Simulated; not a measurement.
A crystal relaxed with r2SCAN in a plane-wave code has space group Pm-3m (No. 221) and a = 3.961 Å.

```tsv
atom	site	x	y	z
Ag	1a	0.0000	0.0000	0.0000
Nb	1b	0.5000	0.5000	0.5000
Xx	3c	0.5000	0.5000	0.0000
```

With r2SCAN the valence top lies at M and the conduction bottom at X, 1.80 eV higher; the smallest vertical gap, at X, is 1.99 eV. The HSE06 gap is indirect, 2.70 eV (M to X), below the direct gap of 3.01 eV at X. The PBE gap is indirect, 1.45 eV (M to X), below the direct gap of 1.64 eV at X. Meshes: r2SCAN 6×6×6, HSE06 4×4×4, PBE 6×6×6. r2SCAN's ε∞ is 6.7 in all directions.

Problem. Which element is Xx?
A. Te
B. Se
C. S
D. O

Solution. D. Xx is O: AgNbO₃ (cubic perovskite). Ag has 12 O at 2.80 Å; Nb has 6 O at 1.98 Å; O has 2 Nb at 1.98 Å and 4 Ag at 2.80 Å.

All values are calculated for a non-magnetic cell, which may be hypothetical.

The runs are scalar-relativistic, without spin-orbit coupling.

The meshes of the hybrids are coarse, so their gaps aren't converged to the digits shown.

Time and hardware: 8 timed runs behind this (inputs of 5 atoms) needed 1.1 to 59 s of wall time each (median 7.5 s), on 2 threads of AMD EPYC 7R13 (Zen 3), plus one NVIDIA H100 GPU for 2 of the runs. The hosts were shared, so the times are rough. The program was a development build.
